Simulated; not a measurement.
Method: DFT PBE, scalar-relativistic, plane waves, PAW. All cells share a 420 eV cutoff and Γ-centred k meshes spaced about 0.3 Å⁻¹ or finer (0.25 for metals, 2π included). No spin polarisation.

These are static total energies at zero pressure.

Compare these two cells of YLuO, each relaxed at this level.

A.

```cif
data_structure
_symmetry_space_group_name_H-M 'Pmma'
_symmetry_Int_Tables_number 51
_cell_length_a 5.3502
_cell_length_b 3.7368
_cell_length_c 6.5514
_cell_angle_alpha 90.000
_cell_angle_beta 90.000
_cell_angle_gamma 90.000
_cell_volume 130.98
loop_
_atom_site_label
_atom_site_type_symbol
_atom_site_symmetry_multiplicity
_atom_site_Wyckoff_symbol
_atom_site_fract_x
_atom_site_fract_y
_atom_site_fract_z
_atom_site_occupancy
Y1 Y 2 e 0.25000 0.00000 0.67046 1
Lu1 Lu 2 f 0.25000 0.50000 0.16581 1
O1 O 2 e 0.25000 0.00000 0.33888 1
```

B.

```cif
data_structure
_symmetry_space_group_name_H-M 'P-3m1'
_symmetry_Int_Tables_number 164
_cell_length_a 3.6894
_cell_length_b 3.6894
_cell_length_c 11.8566
_cell_angle_alpha 90.000
_cell_angle_beta 90.000
_cell_angle_gamma 120.000
_cell_volume 139.77
loop_
_atom_site_label
_atom_site_type_symbol
_atom_site_symmetry_multiplicity
_atom_site_Wyckoff_symbol
_atom_site_fract_x
_atom_site_fract_y
_atom_site_fract_z
_atom_site_occupancy
Y1 Y 2 d 0.33333 0.66667 0.12556 1
Lu1 Lu 2 d 0.66667 0.33333 0.38423 1
O1 O 2 d 0.66667 0.33333 0.07832 1
```

**Question.** Which is lower in energy, and by how much?

**Answer.** They are level within the accuracy (5 meV/atom apart, with B the lower in these runs). A has space group Pmma (No. 51), 21.8 Å³/atom and no gap on its mesh; B has space group P-3m1 (No. 164), 23.3 Å³/atom and no gap. Counting O atoms around Lu and Y (those within 1.25 times the shortest such distance or 1.15 times the sum of covalent radii; a plus sign parts nearer from farther groups; the shortest distance is added where it is long for a bond), A has Y 1+2, Lu 2 and B has Y 3+1, Lu 1 from 3.6 Å. In A, around Y lie 1 O at 2.17 Å, 2 O at 2.68 Å, 4 Lu at 3.43 Å, 2 Y at 3.48 Å, 2 Y at 3.74 Å and 4 Lu at 3.74–3.80 Å; Lu is surrounded by 2 O at 2.19 Å, 4 Y at 3.43 Å, 2 Lu at 3.45 Å, 2 Lu at 3.74 Å and 4 Y at 3.74–3.80 Å; O has 1 Y at 2.17 Å, 2 Lu at 2.19 Å and 2 Y at 2.68 Å. In B, around Y lie 3 O at 2.20 Å, 1 O at 2.42 Å, 9 Y at 3.66–3.69 Å and 3 Lu at 3.73 Å; Lu has 3 Lu at 3.47 Å, 1 O at 3.63 Å, 6 Lu at 3.69 Å and 3 Y at 3.73 Å; O has 3 Y at 2.20 Å, 1 Y at 2.42 Å, 3 O at 2.83 Å and 1 Lu at 3.63 Å. Both come from trial cells of a structure search.

For metals, differences of a few meV/atom aren't resolved. Cells relaxed within their symmetry can be saddle points.

Time and hardware: of two of the runs behind this (PBE cell relaxation; inputs of 6 atoms), the shorter took 3.3 min of wall time and the longer 6.4 min, on one thread of Intel Xeon at 2.7 GHz. Launch command: `dft run input.yaml --threads 1 --pin off --max-ram 2560MiB --backend cpu --events-out ev --progress --plain --runs-dir out`. The hosts were shared, so the times are rough. The program was a development build.
